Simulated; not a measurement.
# YPd3: the cost of one run

Method: reference: DFT r2SCAN, plane waves, PAW, scalar-relativistic, no spin polarisation.

## Step 1: The system as given

Symmetry: Pm-3m, No. 221, cubic system. Conventional cell: a = 4.056 Å, b = 4.056 Å, c = 4.056 Å, α = 90.00°, β = 90.00°, γ = 90.00°. Y (site symmetry m-3m) is surrounded by 12 Pd at 2.87 Å. Around Pd (site symmetry 4/mmm) lie 4 Y at 2.87 Å and 8 Pd at 2.87 Å.

Structure file:

```cif
data_structure
_symmetry_space_group_name_H-M 'Pm-3m'
_symmetry_Int_Tables_number 221
_cell_length_a 4.0556
_cell_length_b 4.0556
_cell_length_c 4.0556
_cell_angle_alpha 90.000
_cell_angle_beta 90.000
_cell_angle_gamma 90.000
_cell_volume 66.71
loop_
_atom_site_label
_atom_site_type_symbol
_atom_site_symmetry_multiplicity
_atom_site_Wyckoff_symbol
_atom_site_fract_x
_atom_site_fract_y
_atom_site_fract_z
_atom_site_occupancy
Y1 Y 1 a 0.00000 0.00000 0.00000 1
Pd1 Pd 3 c 0.00000 0.50000 0.50000 1
```

## Step 2: The reference run

Contents of input.yaml:

```yaml
crystal:
  lattice:
    - [4.05558015, 0.0, 0.0]
    - [0.0, 4.05558015, 0.0]
    - [0.0, 0.0, 4.05558015]
  atoms:
    - { symbol: "Y", position: [0.0, 0.0, 0.0] }
    - { symbol: Pd, position: [0.0, 0.5, 0.5] }
    - { symbol: Pd, position: [0.5, 0.0, 0.5] }
    - { symbol: Pd, position: [0.5, 0.5, 0.0] }
  symmetry: { tolerance: 0.0003 }
kpoints:
  mp_grid: { grid: [5, 5, 5], shift: [0, 0, 0] }
magnetization:
  spin_polarized: false
scf:
  occupations: { method: gaussian, width: 0.0358 }
hamiltonian:
  pseudopotentials: { kind: paw }
  xc: r2scan
basis:
  ecutwfc: 500
output:
  forces: true
  stress: true
  eigenvalues: true
```

The run is started by

```
dft run input.yaml --threads 1 --pin off --max-ram 2560MiB --backend cpu --events-out ev --progress --plain --runs-dir out
```

What time and memory should one allow on 1 thread of Intel Xeon 6975P-C (Granite Rapids), shared host?

About 2 s, with a peak of 0.47 GiB.
